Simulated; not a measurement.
**Polymorphs of In2SnTe3**

All numbers below come from DFT PBE, scalar-relativistic, plane waves, PAW. Settings: cutoff 420 eV, Γ-centred meshes spaced at most about 0.3 Å⁻¹, and about 0.25 Å⁻¹ or finer for metals (2π included), Gaussian smearing. No spin polarisation.

The zero of energy is the elements' standard structures at the same level; no fitted shifts are applied. The references include grey tin.

All energies are static (0 K, no zero-point motion). Larger cells and other orderings weren't all tried, so the list isn't exhaustive. Weakly bound directions are ill-defined at this level, which has no dispersion term (P-4m2), and this can change margins and order among such cells. These runs have no spin–orbit coupling, which can matter for Te. The reference form of Te is held partly by dispersion forces, which this level lacks.

Invented guesses were relaxed alike, and ends that match in structure were merged. ΔE counts from the first row. Coordination counts Te atoms around In and Sn (those within 1.25 times the shortest such distance or 1.15 times the sum of covalent radii; a plus sign parts nearer from farther groups; the shortest distance is added where it is long for a bond; a slash parts the counts of unlike sites). The ends were matched against large subsets of the Crystallography Open Database and the Materials Project, so a missing match doesn't prove that a structure is unreported.

| # | reached from | type and space group | atoms | Å³/atom | coordination | ΔE (meV/atom) | gap on mesh (eV) | in databases |
| --- | --- | --- | --- | --- | --- | --- | --- | --- |
| 1 | Ti2CuSb3 type (P-4m2) | P-4m2 (No. 115) | 6 | 33.3 | In 5, Sn 4 | 0 | 0.00 | no match |
| 2 | Zr2As3S type (P4mm) | P4mm (No. 99) | 6 | 34.7 | In 5/4+4, Sn 4 from 3.3 Å | 131 | 0.00 | no match |
| 3 | random cell | P4/mmm (No. 123) | 6 | 35.4 | In 4/6, Sn 12 from 4.2 Å | 250 | 0.00 | no match |
| 4 | NdAl3Pd2 type (P6/mmm) | P6/mmm (No. 191) | 6 | 34.1 | In 6 from 3.6 Å, Sn 12 from 4.4 Å | 335 | 0.00 | no match |

The lowest: Space group P-4m2 (No. 115), tetragonal, a = 4.370 Å, c = 10.464 Å. Around In lie 5 Te at 3.05–3.13 Å; Sn is surrounded by 4 Te at 3.09 Å; around Te on a site of symmetry 2mm lie 5 In at 3.05–3.13 Å; Te on a site of symmetry -4m2 has 4 Sn at 3.09 Å. Its energy over the elements is −0.14 eV/atom. Whether it is stable depends on the other phases of the system, which aren't compared here. An observed structure of this formula, if there is one, may be missing.

```yaml
crystal:
  lattice:
    - [4.36995, 0.00000, 0.00000]
    - [0.00000, 4.36995, 0.00000]
    - [0.00000, 0.00000, 10.46393]
  atoms:
    - { symbol: In, position: [0.00000, 0.50000, 0.62316] }
    - { symbol: In, position: [0.50000, 0.00000, 0.37684] }
    - { symbol: Sn, position: [0.00000, 0.00000, 0.00000] }
    - { symbol: Te, position: [0.00000, 0.50000, 0.33139] }
    - { symbol: Te, position: [0.50000, 0.00000, 0.66861] }
    - { symbol: Te, position: [0.50000, 0.50000, 0.00000] }
```

The second: Space group P4mm (No. 99), tetragonal, a = 4.453 Å, c = 10.501 Å. Around In on its first site lie 1 Te at 3.25 Å, 4 Te at 3.52 Å and 4 Sn at 3.91 Å; around In on its second site lie 1 Sn at 3.05 Å, 4 Te at 3.27 Å and 4 Te at 3.80 Å; Sn is surrounded by 1 In at 3.05 Å, 4 Te at 3.28 Å and 4 In at 3.91 Å; Te on a site of symmetry 2mm has 4 Te at 3.15 Å, 2 In at 3.27 Å and 2 In at 3.52 Å; 1 more site not described. Counting Te atoms around In and Sn, the first has In 5, Sn 4 and the second has In 5/4+4, Sn 4 from 3.3 Å. Cells relaxed within their symmetry can be saddle points.

```xyz
6
Lattice="4.4531 0.0000 0.0000 0.0000 4.4531 0.0000 0.0000 0.0000 10.5007" Properties=species:S:1:pos:R:3 pbc="T T T"
In    2.2265    2.2265    7.9157
In    0.0000    0.0000    2.5433
Sn    0.0000    0.0000    5.5928
Te    2.2265    0.0000    0.1432
Te    0.0000    2.2265    0.1432
Te    2.2265    2.2265    4.6633
```

Some candidate types were left out of the draw beforehand, so a known form may be missing.
